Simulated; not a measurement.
# ScAl3N4: one candidate of a structure search

Aim: relax a trial structure of ScAl3N4 and see where it ends.

Method: DFT PBE, scalar-relativistic, plane waves, PAW.

**1. Starting point**

Symmetry: P4/mmm, No. 123, tetragonal system. Conventional cell: a = 3.351 Å, b = 3.351 Å, c = 9.479 Å, α = 90.00°, β = 90.00°, γ = 90.00°. Around Sc (site symmetry 4/mmm) lie 6 N at 2.37 Å. Around Al (site symmetry 4mm) lie 6 N at 2.37 Å. Al (site symmetry 4/mmm) has 6 N at 2.37 Å as nearest neighbours. N (site symmetry 4/mmm) is surrounded by 4 Sc at 2.37 Å and 2 Al at 2.37 Å. N (site symmetry 4mm) has 5 Al at 2.37 Å and 1 Sc at 2.37 Å as nearest neighbours. Around N (site symmetry 4/mmm) lie 6 Al at 2.37 Å.

As a file:

```cif
data_structure
_symmetry_space_group_name_H-M 'P4/mmm'
_symmetry_Int_Tables_number 123
_cell_length_a 3.3512
_cell_length_b 3.3512
_cell_length_c 9.4787
_cell_angle_alpha 90.000
_cell_angle_beta 90.000
_cell_angle_gamma 90.000
_cell_volume 106.45
loop_
_atom_site_label
_atom_site_type_symbol
_atom_site_symmetry_multiplicity
_atom_site_Wyckoff_symbol
_atom_site_fract_x
_atom_site_fract_y
_atom_site_fract_z
_atom_site_occupancy
Sc1 Sc 1 c 0.50000 0.50000 0.00000 1
Al1 Al 2 g 0.00000 0.00000 0.75000 1
Al2 Al 1 d 0.50000 0.50000 0.50000 1
N1 N 1 a 0.00000 0.00000 0.00000 1
N2 N 2 h 0.50000 0.50000 0.25000 1
N3 N 1 b 0.00000 0.00000 0.50000 1
```

The start is an ordering of an alloy on its end members' structure types: elements ordered on the sites of the ScN type, Al/Sc on Sc (P4/mmm, No. 123).

**2. The guess as it stands, on a coarse mesh**

Contents of input.yaml:

```yaml
crystal:
  lattice:
    - [3.35121771, 0.0, 0.0]
    - [0.0, 3.35121771, 0.0]
    - [0.0, 0.0, 9.47867508]
  atoms:
    - { symbol: Sc, position: [0.5, 0.5, 0.0] }
    - { symbol: Al, position: [0.0, 0.0, 0.75] }
    - { symbol: Al, position: [0.0, 0.0, 0.25] }
    - { symbol: Al, position: [0.5, 0.5, 0.5] }
    - { symbol: "N", position: [0.0, 0.0, 0.0] }
    - { symbol: "N", position: [0.5, 0.5, 0.25] }
    - { symbol: "N", position: [0.0, 0.0, 0.5] }
    - { symbol: "N", position: [0.5, 0.5, 0.75] }
basis:
  ecutwfc: 420
kpoints:
  mp_grid: { grid: [6, 6, 2] }
hamiltonian:
  xc: pbe
scf:
  occupations: { method: gaussian, width: 0.1 }
  lower_state_search: "off"
output:
  forces: true
  stress: true
  eigenvalues: true
```

Run with:

```sh
dft run input.yaml --threads 1 --pin off --max-ram 2560MiB --backend cpu --events-out ev --progress --plain --runs-dir out
```

Standard output (excerpt; [...] marks lines left out):

```text
Warning: RAYON_NUM_THREADS=1 ignored (pool sized by the plan → 1); use --threads N
[...]
Pseudopotentials: kind: paw
Pseudopotential: Sc, paw, valence charge 11, recommended cutoff 420 eV (normal), Sc.paw
Pseudopotential: Al, paw, valence charge 3, recommended cutoff 420 eV (normal), Al.paw
Pseudopotential: N, paw, valence charge 5, recommended cutoff 420 eV (normal), N.paw
Functional definition: PBE
[...]
Crystal: 8 atoms, lattice volume = 106.452 Å³
Basis set: ecut = 420 eV, 2111 PW (Γ), exchange–correlation on 48×48×128 points (8 copies of the dense FFT grid, shifted against one another)
Bands: 28, of which v1, the nominal top of the filled ones, is band 20 counted from 1 (19 counted from 0)
Symmetry: 16 space group operations
Space group: P4/mmm (ITA 123), of the structure as read, at distance tolerance 4.7e-5 Å
k-points: 20 of 72
[...]
SCF iter   1: F=—  HF=-5289.052637 eV  |F-HF|=—  |Δ(HF+E_count)|=         —  Δρ=2.88e-3  dr2=3.70e-2  ethr=1.77e-3  ⟨swp⟩=6.8  Hψ=2651  notcnv=0
[...]
SCF iter   6: F=-5289.046638 eV  HF=-5289.046638 eV  |F-HF|=1.82e-8  |Δ(HF+E_count)|=   2.08e-7  Δρ=7.50e-6  dr2=3.58e-8  ethr=2.50e-10  ⟨swp⟩=5.5  Hψ=2353  notcnv=0
[...]
SCF converged after 6 iterations
Free energy (F): -5289.046638 eV
[...]
E sigma→0 (E₀):  -5289.046249 eV
Entropy (-TS):   -0.000779 eV (-0.097 meV/atom)
Fermi energy:    7.085426 eV
[...]
--- Forces (eV/Å), atoms counted from 1 ---
  atom   1  Sc     0.00000000     0.00000000     0.00000000
  atom   2  Al     0.00000000     0.00000000    -0.25968166
  atom   3  Al     0.00000000     0.00000000     0.25968166
  atom   4  Al     0.00000000     0.00000000     0.00000000
  atom   5  N     -0.00000000     0.00000000     0.00000000
  atom   6  N      0.00000000     0.00000000     0.72994358
  atom   7  N     -0.00000000     0.00000000     0.00000000
  atom   8  N      0.00000000     0.00000000    -0.72994358
[...]
--- Stress (GPa, compression-positive) ---
      -38.061566       0.000000       0.000000
        0.000000     -38.061566       0.000000
        0.000000       0.000000     -39.097589
  P = ⅓ Tr σ = -38.4069 GPa (-384.069 kbar)
--- Band table (eV; the first three rows and the last of 20) ---
  k-point 0: bands = ["-41.9374", "-20.5750", "-20.4249", "-20.4249", "-7.1216", "-6.3027", "-6.0744", "-5.2639", "2.5118", "3.4339", "3.6650", "5.1685", "5.1685", "5.5970", "5.5970", "6.2329", "6.2329", "6.8563", "6.9697", "6.9697", "7.1746", "8.1019", "8.5709", "10.0871", "10.5421", [...]
[...]
```

It took 3.9 s on 1 thread of Arm Neoverse V1, shared host; peak memory 0.36 GiB.

From the probe: pressure -38.4 GPa, largest force 0.73 eV/Å, gap on this mesh 0.20 eV. A guess like this is first relaxed loosely on the coarse mesh.

**3. Coarse relaxation**

Edit input.yaml of step 2 so:

```diff
@@ -27 +27,6 @@
   eigenvalues: true
+relax:
+  adjacent_minimum: "off"
+  f_tol: 0.04
+  max_steps: 70
+  cell: { stress_tol: 0.4 }
```

Run with:

```sh
dft run input.yaml --threads 1 --pin off --max-ram 2560MiB --backend cpu --events-out ev --progress --plain --runs-dir out
```

Standard output:

```text
Warning: RAYON_NUM_THREADS=1 ignored (pool sized by the plan → 1); use --threads N
Engine: dft, aarch64-unknown-linux-gnu
[... 5 set-up lines as earlier in the session ...]
  parameter kappa = 0.804
  parameter beta = 0.06672455060314922
  exchange = pbe_x(kappa = kappa, mu = beta*pi^2/3)
  correlation = pbe_c(beta = beta)
Crystal: 8 atoms, lattice volume = 106.452 Å³
Basis set: ecut = 420 eV, 2111 PW (Γ), exchange–correlation on 48×48×128 points (8 copies of the dense FFT grid, shifted against one another)
Bands: 28, of which v1, the nominal top of the filled ones, is band 20 counted from 1 (19 counted from 0)
[... 2 set-up lines as earlier in the session ...]
k-points: 20 of 72
Non-local potential: Sc, projectors of the file, l = 0: 3, l = 1: 2, l = 2: 3, l = 3: 1
Non-local potential: Al, projectors of the file, l = 0: 2, l = 1: 2, l = 2: 1
Non-local potential: N, projectors of the file, l = 0: 2, l = 1: 2, l = 2: 1
PAW form: soft (Blöchl's): semilocal exchange-correlation on the pseudo side does not see the compensation charge
PAW one-centre angular grid: Sc, 590 points (default); XC on 64 Gauss nodes
PAW one-centre angular grid: Al, 110 points (default); XC on 64 Gauss nodes
PAW one-centre angular grid: N, 110 points (default); XC on 64 Gauss nodes
Initial density: superposition of atomic densities (neutral atoms: chi_scale 0, normalization atom), corrected by the library's trained network
Initial wavefunctions: pseudopotential atomic-orbital guess
Functional: x = pbe(κ = 0.804, μ = 0.2195149727645171), c = pbe(β = 0.06672455060314922)
SCF iter   1: F=—  HF=-5289.052637 eV  |F-HF|=—  |Δ(HF+E_count)|=         —  Δρ=2.88e-3  dr2=3.70e-2  ethr=1.77e-3  ⟨swp⟩=6.8  Hψ=2651  notcnv=0
preconditioner: auto → Resta (q_TF=auto, 2.318 Å⁻¹)  ε∞=6.4  [insulator: Δε(μ)=0.280 eV  Ē_g=8.802 eV  σ=0.100 eV  W_gap=0.95  n_scr=26 (ndim 8)  ℏωp=20.4 eV  f_vac=0.000  D(μ)=0.07/eV (n_scr^D=0)  ε∞_Penn≈6.4]
SCF iter   2: F=—  HF=-5289.048223 eV  |F-HF|=—  |Δ(HF+E_count)|=   4.41e-3  Δρ=1.10e-3  dr2=9.97e-3  ethr=9.26e-5  ⟨swp⟩=1.1  Hψ=721  notcnv=0
SCF iter   3: F=—  HF=-5289.046570 eV  |F-HF|=—  |Δ(HF+E_count)|=   1.65e-3  Δρ=4.08e-4  dr2=6.19e-4  ethr=2.49e-5  ⟨swp⟩=2.0  Hψ=623  notcnv=0
SCF iter   4: F=—  HF=-5289.046443 eV  |F-HF|=—  |Δ(HF+E_count)|=   1.28e-4  Δρ=1.36e-4  dr2=2.07e-5  ethr=1.55e-6  ⟨swp⟩=2.0  Hψ=666  notcnv=0
SCF iter   5: F=—  HF=-5289.046638 eV  |F-HF|=—  |Δ(HF+E_count)|=   1.96e-4  Δρ=4.75e-5  dr2=2.34e-6  ethr=5.18e-8  ⟨swp⟩=2.0  Hψ=889  notcnv=0
SCF iter   6: F=-5289.046638 eV  HF=-5289.046638 eV  |F-HF|=1.84e-8  |Δ(HF+E_count)|=   2.13e-7  Δρ=7.53e-6  dr2=3.60e-8  ethr=2.50e-10  ⟨swp⟩=7.5  Hψ=2491  notcnv=0
SCF 1 converged in 6 iterations: F = -5289.046638 eV  dr2 = 3.60e-8
relax step   1: F+E_penalty+E_count = -5289.04663809 eV  Δ(F+E_penalty+E_count) = +0.000e0 eV  max|allowed force component| = 7.299e-1 eV/Å  Δτ_max = 0.0000 Å  P = -38.407 GPa  Ω = 106.452 Å³  (6 SCF iters, dr2 threshold 1.00e-7 eV, accepted)
Crystal: 8 atoms, lattice volume = 91.879 Å³
Basis set: ecut = 420 eV, 1815 PW (Γ), exchange–correlation on 48×48×128 points (8 copies of the dense FFT grid, shifted against one another)
Initial density: handed on by an earlier stage of this run
Initial wavefunctions: those handed on with the density
iter 1 solved again at ethr=1.53e-3 eV; its pass at ethr=3.10e-3 eV (dr2=6.11e-1 eV) is discarded
SCF iter   1: F=—  HF=-5292.510926 eV  |F-HF|=—  |Δ(HF+E_count)|=         —  Δρ=1.89e-2  dr2=6.14e-1  ethr=1.53e-3  ⟨swp⟩=1.1  Hψ=3119  notcnv=0
preconditioner: auto → Resta (q_TF=auto, 2.375 Å⁻¹)  ε∞=5.9  [insulator: Δε(μ)=0.855 eV  Ē_g=9.876 eV  σ=0.100 eV  W_gap=1.00  n_scr=18 (ndim 8)  ℏωp=21.9 eV  f_vac=0.000  D(μ)=0.00/eV (n_scr^D=0)  ε∞_Penn≈5.9]
SCF iter   2: F=—  HF=-5292.384038 eV  |F-HF|=—  |Δ(HF+E_count)|=   1.27e-1  Δρ=6.55e-3  dr2=1.34e-1  ethr=1.53e-3  ⟨swp⟩=3.0  Hψ=985  notcnv=0
SCF iter   3: F=—  HF=-5292.354667 eV  |F-HF|=—  |Δ(HF+E_count)|=   2.94e-2  Δρ=2.26e-3  dr2=1.31e-2  ethr=3.36e-4  ⟨swp⟩=1.6  Hψ=816  notcnv=0  defer=12
SCF iter   4: F=—  HF=-5292.351668 eV  |F-HF|=—  |Δ(HF+E_count)|=   3.00e-3  Δρ=4.58e-4  dr2=2.60e-4  ethr=3.27e-5  ⟨swp⟩=2.0  Hψ=726  notcnv=0  defer=12
SCF iter   5: F=—  HF=-5292.351868 eV  |F-HF|=—  |Δ(HF+E_count)|=   1.99e-4  Δρ=1.51e-4  dr2=1.89e-5  ethr=6.50e-7  ⟨swp⟩=2.0  Hψ=769  notcnv=0  defer=16
SCF iter   6: F=—  HF=-5292.351866 eV  |F-HF|=—  |Δ(HF+E_count)|=   2.34e-6  Δρ=3.17e-5  dr2=8.07e-7  ethr=4.73e-8  ⟨swp⟩=2.0  Hψ=809  notcnv=0  defer=19
SCF iter   7: F=-5292.351865 eV  HF=-5292.351866 eV  |F-HF|=6.86e-8  |Δ(HF+E_count)|=   1.07e-8  Δρ=9.78e-6  dr2=9.23e-8  ethr=2.00e-9  ⟨swp⟩=9.6  Hψ=2349  notcnv=0
SCF 2 converged in 7 iterations: F = -5292.351865 eV  dr2 = 9.23e-8
relax step   2: F+E_penalty+E_count = -5292.35186545 eV  Δ(F+E_penalty+E_count) = -3.305e0 eV  max|allowed force component| = 8.221e-1 eV/Å  Δτ_max = 0.0308 Å  P = -30.674 GPa  Ω = 91.879 Å³  energy of the carried Pulay correction = +3.387e-2 eV  (7 SCF iters, dr2 threshold 8.00e-7 eV, accepted)
Crystal: 8 atoms, lattice volume = 79.357 Å³
Basis set: ecut = 420 eV, 1525 PW (Γ), exchange–correlation on 48×48×128 points (8 copies of the dense FFT grid, shifted against one another)
iter 1 solved again at ethr=1.42e-3 eV; its pass at ethr=3.10e-3 eV (dr2=5.68e-1 eV) is discarded
SCF iter   1: F=—  HF=-5294.458663 eV  |F-HF|=—  |Δ(HF+E_count)|=         —  Δρ=2.28e-2  dr2=5.70e-1  ethr=1.42e-3  ⟨swp⟩=1.1  Hψ=3101  notcnv=0
preconditioner: auto → Resta (q_TF=auto, 2.434 Å⁻¹)  ε∞=5.5  [insulator: Δε(μ)=0.729 eV  Ē_g=11.146 eV  σ=0.100 eV  W_gap=1.00  n_scr=18 (ndim 8)  ℏωp=23.6 eV  f_vac=0.000  D(μ)=0.00/eV (n_scr^D=0)  ε∞_Penn≈5.5]
SCF iter   2: F=—  HF=-5294.319445 eV  |F-HF|=—  |Δ(HF+E_count)|=   1.39e-1  Δρ=7.90e-3  dr2=1.10e-1  ethr=1.42e-3  ⟨swp⟩=2.9  Hψ=991  notcnv=0
SCF iter   3: F=—  HF=-5294.291050 eV  |F-HF|=—  |Δ(HF+E_count)|=   2.84e-2  Δρ=2.65e-3  dr2=1.17e-2  ethr=2.76e-4  ⟨swp⟩=2.5  Hψ=951  notcnv=0  defer=11
SCF iter   4: F=—  HF=-5294.288145 eV  |F-HF|=—  |Δ(HF+E_count)|=   2.90e-3  Δρ=4.91e-4  dr2=2.77e-4  ethr=2.92e-5  ⟨swp⟩=2.2  Hψ=815  notcnv=0  defer=12
SCF iter   5: F=—  HF=-5294.288094 eV  |F-HF|=—  |Δ(HF+E_count)|=   5.03e-5  Δρ=1.94e-4  dr2=2.68e-5  ethr=6.92e-7  ⟨swp⟩=2.0  Hψ=790  notcnv=0  defer=18
SCF iter   6: F=—  HF=-5294.288091 eV  |F-HF|=—  |Δ(HF+E_count)|=   3.97e-6  Δρ=4.71e-5  dr2=1.35e-6  ethr=6.71e-8  ⟨swp⟩=2.0  Hψ=783  notcnv=0  defer=18
SCF iter   7: F=-5294.288090 eV  HF=-5294.288090 eV  |F-HF|=2.75e-8  |Δ(HF+E_count)|=   1.14e-7  Δρ=9.80e-6  dr2=7.05e-8  ethr=2.00e-9  ⟨swp⟩=9.6  Hψ=2476  notcnv=0
SCF 3 converged in 7 iterations: F = -5294.288090 eV  dr2 = 7.05e-8
relax step   3: F+E_penalty+E_count = -5294.28809038 eV  Δ(F+E_penalty+E_count) = -1.936e0 eV  max|allowed force component| = 4.814e-1 eV/Å  Δτ_max = 0.0574 Å  P = -12.211 GPa  Ω = 79.357 Å³  energy of the carried Pulay correction = +6.723e-2 eV  (7 SCF iters, dr2 threshold 8.00e-7 eV, accepted)
[... 11 lines left out ...]
relax step   4: F+E_penalty+E_count = -5294.42922212 eV  Δ(F+E_penalty+E_count) = -1.411e-1 eV  max|allowed force component| = 6.171e-1 eV/Å  Δτ_max = 0.0942 Å  P = +9.006 GPa  Ω = 72.519 Å³  energy of the carried Pulay correction = +8.742e-2 eV  (6 SCF iters, dr2 threshold 8.00e-7 eV, accepted)
[... 11 lines left out ...]
relax step   5: F+E_penalty+E_count = -5294.53313930 eV  Δ(F+E_penalty+E_count) = -1.039e-1 eV  max|allowed force component| = 5.901e-2 eV/Å  Δτ_max = 0.0427 Å  P = +0.130 GPa  Ω = 74.837 Å³  energy of the carried Pulay correction = +8.041e-2 eV  (6 SCF iters, dr2 threshold 8.00e-7 eV, accepted)
[... 9 lines left out ...]
relax step   6: F+E_penalty+E_count = -5294.53312948 eV  Δ(F+E_penalty+E_count) = +9.827e-6 eV  max|allowed force component| = 2.374e-2 eV/Å  Δτ_max = 0.0032 Å  P = -0.016 GPa  Ω = 74.889 Å³  energy of the carried Pulay correction = +8.025e-2 eV  (5 SCF iters, dr2 threshold 2.18e-7 eV, accepted)
[... 10 lines left out ...]
relax step   7: F+E_penalty+E_count = -5294.51389902 eV  Δ(F+E_penalty+E_count) = +1.923e-2 eV  max|allowed force component| = 2.241e-2 eV/Å  Δτ_max = 0.0000 Å  P = -0.502 GPa  Ω = 74.889 Å³  stress off target by 5.75e-1 GPa  SCF on the basis re-selected at this cell (its energy is not comparable with the rows above)  (5 SCF iters)
[... 9 lines left out ...]
relax step   8: F+E_penalty+E_count = -5294.51470736 eV  Δ(F+E_penalty+E_count) = -8.083e-4 eV  max|allowed force component| = 1.730e-3 eV/Å  Δτ_max = 0.0011 Å  P = +0.017 GPa  Ω = 74.720 Å³  energy of the carried Pulay correction = +5.300e-4 eV  (4 SCF iters, dr2 threshold 8.00e-7 eV, accepted)
iter 1 solved again at ethr=7.42e-9 eV; its pass at ethr=3.10e-3 eV (dr2=2.97e-6 eV) is discarded
SCF iter   1: F=—  HF=-5294.514513 eV  |F-HF|=—  |Δ(HF+E_count)|=         —  Δρ=3.23e-5  dr2=4.67e-7  ethr=7.42e-9  ⟨swp⟩=3.4  Hψ=4386  notcnv=0
preconditioner: auto → Resta (q_TF=auto, 2.458 Å⁻¹)  ε∞=5.3  [insulator: Δε(μ)=0.731 eV  Ē_g=11.750 eV  σ=0.100 eV  W_gap=1.00  n_scr=18 (ndim 8)  ℏωp=24.3 eV  f_vac=0.000  D(μ)=0.00/eV (n_scr^D=0)  ε∞_Penn≈5.3]
SCF iter   2: F=—  HF=-5294.514274 eV  |F-HF|=—  |Δ(HF+E_count)|=   2.39e-4  Δρ=1.54e-5  dr2=1.46e-7  ethr=1.17e-9  ⟨swp⟩=2.0  Hψ=953  notcnv=0
SCF iter   3: F=—  HF=-5294.514274 eV  |F-HF|=—  |Δ(HF+E_count)|=  7.20e-10  Δρ=7.54e-6  dr2=3.30e-8  ethr=3.66e-10  ⟨swp⟩=2.8  Hψ=825  notcnv=0
SCF iter   4: F=-5294.514274 eV  HF=-5294.514274 eV  |F-HF|=1.17e-9  |Δ(HF+E_count)|=  5.46e-12  Δρ=2.12e-6  dr2=2.65e-9  ethr=1.28e-11  ⟨swp⟩=4.5  Hψ=2203  notcnv=0
SCF 9 converged in 4 iterations: F = -5294.514274 eV  dr2 = 2.65e-9
relax step   9: F+E_penalty+E_count = -5294.51427374 eV  Δ(F+E_penalty+E_count) = +4.336e-4 eV  max|allowed force component| = 1.516e-3 eV/Å  Δτ_max = 0.0000 Å  P = +0.009 GPa  Ω = 74.720 Å³  stress off target by 1.75e-2 GPa  SCF on the basis re-selected at this cell (its energy is not comparable with the rows above)  (4 SCF iters)
basis re-selected at this cell: Δ(F+E_penalty+E_count) = +4.336e-4 eV, ΔP = -0.008 GPa vs the last step (what re-selecting the basis moved, of the pressure what is left beyond the Pulay correction that the steps carried, after the strain that the cell walked since its last selection, with what the two solves' SCF thresholds leave and, on support functions, any second-order correction that the steps lacked; it is no measure of the basis error at this ecutwfc). This SCF's stress stands 1.75e-2 GPa from its target on what of the cell is left free (relax.cell.stress_tol is 4.00e-1 GPa) and its largest allowed force component is 1.52e-3 eV/Å (relax.f_tol is 4.00e-2 eV/Å): within both
SCF converged after 4 iterations
Free energy (F): -5294.514274 eV
Harris-Foulkes:  -5294.514274 eV  (|F-HF|=1.17e-9)
Internal energy: -5294.514274 eV  (E = F + TS)
E sigma→0 (E₀):  -5294.514274 eV
Fermi energy:    11.797313 eV
--- Per-component energies (eV) ---
  E_band       = 7.241892
  E_kinetic    = 878.262752
  E_local      = -1759.850039  (includes V_loc(G=0)·N_el)
  E_nonlocal   = 287.157088
  E_hartree    = 669.813679
  E_xc         = -474.685495
  E_vxc        = -536.392578  (∫ρ·V_xc dr)
  E_paw        = -2865.285584  (= ΣΔE_a)
  E_vpaw       = -201.563016  (= ΣTr[D̂ρ^β])
  E_aug_tail   = 0.000394  (compensation charges beyond the density's cutoff)
  E_ewald      = -2029.927070
  E_smearing   = -0.000000  (= −TS)
  E_closure    = 0.000000  (closes the sum)
  Σ components = -5294.514274   (vs F -5294.514274, Δ=0.00e0)
--- Forces (eV/Å), atoms counted from 1 ---
  atom   1  Sc     0.00000000     0.00000000     0.00000000
  atom   2  Al     0.00000000     0.00000000    -0.00151589
  atom   3  Al     0.00000000     0.00000000     0.00151589
  atom   4  Al    -0.00000000     0.00000000     0.00000000
  atom   5  N      0.00000000     0.00000000     0.00000000
  atom   6  N      0.00000000     0.00000000    -0.00053142
  atom   7  N      0.00000000    -0.00000000     0.00000000
  atom   8  N      0.00000000     0.00000000     0.00053142
  max |Σ_I F_I| component: 2.17e-19 eV/Å
--- Stress (GPa, compression-positive) ---
        0.017546       0.000000       0.000000
        0.000000       0.017546       0.000000
        0.000000       0.000000      -0.008851
  P = ⅓ Tr σ = 0.0087 GPa (0.087 kbar)
--- Band table (eV; the first three rows and the last of 20) ---
  k-point 0: bands = ["-36.3330", "-15.1929", "-14.8030", "-14.8030", "-5.3230", "-3.7610", "-3.1000", "-1.7984", "5.3255", "7.2536", "7.4140", "8.5767", "8.5767", "9.3804", "9.3804", "10.5298", "10.5298", "10.9600", "11.4307", "11.4307", "12.1622", "14.7407", "15.9422", "15.9422", "15.9590", "16.2309", "16.9249", "17.5268"]
  k-point 1: bands = ["-36.3330", "-15.1929", "-14.8030", "-14.8030", "-5.1868", "-4.2607", "-2.3977", "-2.1197", "5.4523", "6.2017", "8.5440", "8.5440", "9.3300", "9.4257", "9.4257", "9.6435", "10.6640", "10.6640", "11.2392", "11.2392", "12.1660", "15.8280", "15.9548", "16.0309", "16.0309", "16.2308", "16.7145", "17.0709"]
  k-point 2: bands = ["-36.3157", "-15.1716", "-14.9926", "-14.7785", "-4.9936", "-3.5046", "-2.7797", "-1.6906", "5.5854", "6.2098", "6.3708", "7.9315", "8.7731", "9.4601", "9.5117", "9.5286", "9.8875", "10.0719", "10.5306", "10.9475", "13.5484", "15.7603", "15.8867", "16.0506", "16.6091", "17.6074", "17.6722", "18.3176"]
  k-point 19: bands = ["-36.1977", "-15.2996", "-15.2996", "-15.0404", "-2.2109", "-1.9220", "-1.7927", "-1.6959", "4.5969", "4.5969", "5.8689", "5.8689", "7.5760", "7.7769", "7.7769", "7.8932", "8.4841", "8.5408", "9.6662", "9.6662", "13.9445", "13.9445", "15.6860", "16.1659", "17.5498", "17.8919", "17.9052", "18.3755"]
--- Relaxed structure (7 steps of the walk, 7 accepted, 2 SCFs on fresh bases) ---
  F+E_penalty+E_count = -5294.51427374 eV   max|allowed force component| = 1.516e-3 eV/Å   (the final SCF, on the basis selected at the relaxed cell)
  cell:  # Å, volume = 74.7201 Å³
    - [2.9958634684781003, -3.3875723319033446e-33, 0.0]
    - [-3.3875723319033446e-33, 2.9958634684781003, 0.0]
    - [0.0, 0.0, 8.325173160917709]
  atoms:
    - { symbol: Sc, position: [0.5, 0.5, -4.289373897201509e-20] }
    - { symbol: Al, position: [-8.03254905030637e-36, 5.682414612007126e-37, 0.738974622068102] }
    - { symbol: Al, position: [-1.3420319941690904e-35, 3.998736208449459e-37, 0.2610253779318981] }
    - { symbol: Al, position: [0.5, 0.5, 0.5] }
    - { symbol: N, position: [1.0207300321568356e-35, -1.2417128226237793e-36, -4.289373897201509e-20] }
    - { symbol: N, position: [0.5, 0.5, 0.2639694475137674] }
    - { symbol: N, position: [3.3042188669819215e-36, -1.2276821692607987e-36, 0.5] }
    - { symbol: N, position: [0.5, 0.5, 0.7360305524862326] }
```

Wall time 33 s (1 thread of Arm Neoverse V1, shared host); peak memory 0.38 GiB.

The steps of the relaxation:

```
step  E - E(step 1) (eV/cell)  largest force component (eV/Å)  pressure (GPa)  volume (Å³)
   1                   0.0000                          0.7299          -38.41       106.45
   2                  -3.3052                          0.8221          -30.67        91.88
   3                  -5.2415                          0.4814          -12.21        79.36
   4                  -5.3826                          0.6171            9.01        72.52
   5                  -5.4865                          0.0590            0.13        74.84
   6                  -5.4865                          0.0237           -0.02        74.89
   7                  -5.4673                          0.0224           -0.50        74.89
   8                  -5.4681                          0.0017            0.02        74.72
   9                  -5.4676                          0.0015            0.01        74.72
```

Step 1 is the start. Steps 7, 9 each repeat the geometry before them on a plane-wave basis chosen anew, so the energy can jump there without any move.

|  | before | after | change |
| --- | --- | --- | --- |
| a (Å) | 3.351 | 2.996 | -10.6 % |
| b (Å) | 3.351 | 2.996 | -10.6 % |
| c (Å) | 9.479 | 8.325 | -12.2 % |
| volume (Å³/atom) | 13.31 | 9.34 | -29.8 % |
| shortest distance (Å) | 2.370 | 1.965 | -17.1 % |
| space group (0.01 Å) | P4/mmm | P4/mmm | same |

The run keeps the 16 symmetry operations of the start, so it could not have lowered the symmetry.

(Part 1 of 2 ends here.)
